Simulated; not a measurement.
## Zr7B: from a guess to a relaxed structure

All numbers below come from DFT PBE, scalar-relativistic, plane waves, PAW. Cutoff 420 eV, Gaussian smearing, Γ-centred meshes. Cell and atoms relax first on a coarse mesh, the cell is then made exact in the group found at 0.06 to 0.08 Å, and last on a converged mesh; the steps can't lower the symmetry of their start. No spin polarisation.

The guess for Zr7B was proposed by analogy with related compounds (R-3, No. 148). Its size is a guess.

```
CELL_PARAMETERS angstrom
4.24330 2.44987 2.59727
-4.24330 2.44987 2.59727
0.00000 -4.89974 2.59727
ATOMIC_POSITIONS crystal
Zr 0.78571 0.64286 0.07143
Zr 0.07143 0.78571 0.64286
Zr 0.35714 0.92857 0.21429
Zr 0.92857 0.21429 0.35714
Zr 0.21429 0.35714 0.92857
Zr 0.64286 0.07143 0.78571
Zr 0.50000 0.50000 0.50000
B 0.00000 0.00000 0.00000
```

Energies over the elements count from the elements' standard structures at the same level, with no fitted energy shifts.

Question: Where does the relaxation end?

Answer: The symmetry stays R-3 (No. 148). The volume per atom grows by 7.6 %, from 20.2 to 21.8 Å³. The shortest distance goes from 2.26 Å (Zr–B) to 2.34 Å (Zr–B). Conventional cell: a = 8.658 Å, c = 8.052 Å. Around Zr on a site of symmetry 1 lie 1 B at 2.34 Å and 12 Zr at 3.21–3.37 Å; Zr on a site of symmetry -3 has 12 Zr at 3.22–3.30 Å; around B lie 6 Zr at 2.34 Å.

```
Zr B
1.0
     4.32878    2.49922    2.68415
    -4.32878    2.49922    2.68415
     0.00000   -4.99844    2.68415
Zr B
7 1
Cartesian
  0.5844 3.1697 4.0218
  -3.0373 -1.0788 4.0218
  -2.4529 2.0910 4.0307
  3.0373 1.0788 4.0307
  -0.5844 -3.1697 4.0307
  2.4529 -2.0910 4.0218
  0.0000 0.0000 4.0262
  0.0000 0.0000 0.0000
```

Question: Give its energy and gap.

Answer:

| Quantity | Value |
| --- | --- |
| Energy over the elements | −0.03 eV/atom |
| Gap on the 6×6×6 mesh of the 8-atom cell | 0 eV (a metal) |

The last run used Gaussian smearing of 0.10 eV. The k mesh leaves some 4 meV/atom of noise in the energy of each metallic cell. Symmetry constrained the relaxation, so the result can be a saddle point. Another cell of the same search, in P-3m1, lies 29 meV/atom lower, so this cell isn't the stable form at this level.

Wall times with 8 atoms in the input, where recorded: PBE single point, 21 s; PBE cell relaxation (3 runs), 22 s to 2.9 min each. They ran on one thread of Intel Xeon at 2.7 GHz. Launch command: `dft run input.yaml --threads 1 --pin off --max-ram 2560MiB --backend cpu --events-out ev --progress --plain --runs-dir out`. This isn't a like-for-like benchmark. The hosts were shared with other jobs. The program was a development build.
